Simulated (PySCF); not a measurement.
Molecule: O2H2, in a box.

```
O H
1.0
    10.00000    0.00000    0.00000
     0.00000   12.00000    0.00000
     0.00000    0.00000   11.00000
O H
2 2
Direct
  0.46436 0.45946 0.51667
  0.51787 0.56858 0.53270
  0.53168 0.41480 0.55638
  0.53824 0.58870 0.44980
```

Base run:

* Program: PySCF 2.14.0
* Functional: PBEsol0
* Potentials or basis: def2-svp (all-electron)
* k mesh: 1 × 1 × 1
* Occupations: fixed
* Spin: no spin polarisation

Its results: gap between the frontier levels 9.13 eV.

Question: After a change of settings the same cell gave: gap between the frontier levels 5.59 eV. Which change was it?
A. functional from PBEsol0 to B3PW91; dispersion from none to D3(BJ)
B. functional from PBEsol0 to PW91
C. functional from PBEsol0 to LC-wPBE; dispersion from none to D3

Answer: B.

PBEsol0 gives the wider gap, since exact exchange removes part of the self-interaction.

Caveats: this is a molecule in a periodic box at the Γ point, so its band gap is the HOMO-LUMO gap; the basis of atomic orbitals isn't converged, which shifts pressures, moduli and gaps.

Runs at the PBE level aren't shown here.

Timing: 4 timed runs behind this (inputs of 4 atoms) took 3.8 to 22 s of wall time each, on 2 threads of Intel Xeon at 2.7 GHz. The hosts were shared with other jobs, which can slow a run.
